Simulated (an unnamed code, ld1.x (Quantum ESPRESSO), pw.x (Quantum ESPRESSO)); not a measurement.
**europium: does the PAW potential hold in the solid?**

```json
{"Element": "europium", "Generator": "ld1.x (Quantum ESPRESSO) 7.5", "Type": "PAW", "Functional": "PBE", "Relativity": "scalar-relativistic", "Frozen core": "[Kr] 4d10", "Valence charge": "17", "Reference configuration": "4f7 5s2 5p6 5d0 6s1.5 6p0 (charge +0.5)", "Partial waves": "5s (bound): rcut 1.75, rcutus 2.00 bohr; 6s (bound): rcut 1.75, rcutus 2.00 bohr; 5p (bound): rcut 2.15, rcutus 2.60 bohr; 6p (bound, empty): rcut 2.15, rcutus 2.60 bohr; 5d (bound, empty): rcut 1.70, rcutus 2.25 bohr; 5d channel at 2 Ry: rcut 1.70, rcutus 2.25 bohr; 4f (bound): rcut 1.35, rcutus 1.70 bohr; 4f channel at 4 Ry: rcut 1.35, rcutus 1.70 bohr", "Local potential": "all-electron potential smoothed inside 1.95 bohr (lloc = -1)", "Core correction": "Bessel-smoothed model core, default radius (core density twice the valence density)", "Augmentation charge": "PSQ, radius 1.05 bohr"}
```

Atomic tests: configuration tests: 1 of 7 tests not solved or not reliable; lowest eigenvalue of the overlap operator: -0.14 (p channel); it is negative, so in a basis up to 400 Ry S is not positive definite; density cutoff estimated by the generator: 487 Ry.

Crystal test: diamond Eu in pw.x 7.5, no spin, 8³ k-points, Fermi–Dirac smearing 0.01 Ry, cutoffs 100/800 Ry. The lattice is a test structure that the element need not adopt, and mesh and smearing are coarse. Spin polarisation and strong correlation are left out, which matters for this element.

pw.x input:

```
&control
  calculation='scf', prefix='x', pseudo_dir='./', outdir='./tmp', tstress=.true., disk_io='low'
/
&system
  ibrav=0, nat=2, ntyp=1, ecutwfc=100, ecutrho=800, nbnd=27,
  occupations='smearing', smearing='fd', degauss=0.01
/
&electrons
  conv_thr=1e-09, mixing_beta=0.4, electron_maxstep=70
/
ATOMIC_SPECIES
Eu 1.0 Eu.UPF
CELL_PARAMETERS angstrom
  0.00000000 2.76316552 2.76316552
  2.76316552 0.00000000 2.76316552
  2.76316552 2.76316552 0.00000000
ATOMIC_POSITIONS crystal
Eu 0.0000 0.0000 0.0000
Eu 0.2500 0.2500 0.2500
K_POINTS automatic
8 8 8 0 0 0
```

```bash
pw.x < Eu.scf.in > Eu.scf.out
```

How does the run end?

Failed (cdiaghg: S matrix not positive definite). The atomic test gives a lowest overlap eigenvalue of -0.14 in the p channel. The largest radius (2.60 bohr) exceeds half the bond length (2.26 bohr), so the spheres overlap, which is one possible source of error among others. The ghost test of this file was not conclusive. Its overlap operator is not positive definite. Atomic configuration tests: 1 of 7 tests not solved or not reliable. The log shows:

```
Message from routine setup:
     using ibrav=0 with symmetry is DISCOURAGED, use correct ibrav instead
     lattice parameter (alat)  =       7.3845  a.u.
     unit-cell volume          =     284.7392 (a.u.)^3
     number of electrons       =        34.00
     number of Kohn-Sham states=           27
     kinetic-energy cutoff     =     100.0000  Ry
     charge density cutoff     =     800.0000  Ry
     scf convergence threshold =      1.0E-09
     Exchange-correlation= SLA  PW   PBX  PBC
     number of k points=    29  Fermi-Dirac smearing, width (Ry)=  0.0100
     iteration #  1     ecut=   100.00 Ry     beta= 0.40
     total energy              =   -1272.24777314 Ry
     estimated scf accuracy    <      25.08530470 Ry
     iteration #  2     ecut=   100.00 Ry     beta= 0.40
     Error in routine cdiaghg (74):
     S matrix not positive definite
```
